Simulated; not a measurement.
Energy, volume and coordination in TiMoSe4

All numbers below come from DFT PBE, scalar-relativistic, plane waves, PAW. Settings: cutoff 420 eV, Γ-centred meshes spaced at most about 0.3 Å⁻¹, and about 0.25 Å⁻¹ or finer for metals (2π included), Gaussian smearing. No spin polarisation.

Temperature and zero-point effects are left out. Rows are sorted by volume; energies count from the lowest form computed. Coordination counts Se atoms around Mo and Ti (those within 1.25 times the shortest such distance or 1.15 times the sum of covalent radii).

```
row   form    source  atoms  coordination  V (Å³/atom)  gap on mesh (eV)  ΔE (meV/atom)
  1   P2/m  invented      6    Ti 6, Mo 6         23.1                 0              ?
  2  P-3m1  invented      6    Ti 6, Mo 6         23.2                 0            117
  3  P-6m2  invented      6    Ti 6, Mo 6         24.0                 0             53
  4  P-6m2  invented      6    Ti 6, Mo 6         24.0                 0             54
  5   P3m1  invented      6    Ti 6, Mo 6         24.4                 0              0
```

The cell of row 1:

```cif
data_structure
_symmetry_space_group_name_H-M 'P2/m'
_symmetry_Int_Tables_number 10
_cell_length_a 5.9091
_cell_length_b 3.4254
_cell_length_c 6.8478
_cell_angle_alpha 90.000
_cell_angle_beta 90.373
_cell_angle_gamma 90.000
_cell_volume 138.61
loop_
_atom_site_label
_atom_site_type_symbol
_atom_site_symmetry_multiplicity
_atom_site_Wyckoff_symbol
_atom_site_fract_x
_atom_site_fract_y
_atom_site_fract_z
_atom_site_occupancy
Ti1 Ti 1 a 0.00000 0.00000 0.00000 1
Mo1 Mo 1 e 0.50000 0.50000 0.00000 1
Se1 Se 2 m 0.66953 0.00000 0.23841 1
Se2 Se 2 n 0.83398 0.50000 0.76304 1
```

Problem. How far above the lowest form does the open row lie?

Solution. 123 meV/atom, which puts it above row 2, the highest in the table. Counting Se atoms around Mo and Ti, row 1 and the lowest form (row 5) both have Ti 6, Mo 6.

An observed structure of this formula, if there is one, may be missing.

The k mesh leaves some 4 meV/atom of noise in the energy of each metallic cell. Weakly bound directions are ill-defined at this level, which has no dispersion term (P3m1, P-6m2 at 24.0 Å³/atom, P-3m1, P2/m), and this can change margins and order among such cells. Cells relaxed within their symmetry can be saddle points. Some candidate types were left out of the draw beforehand, so a known form may be missing.
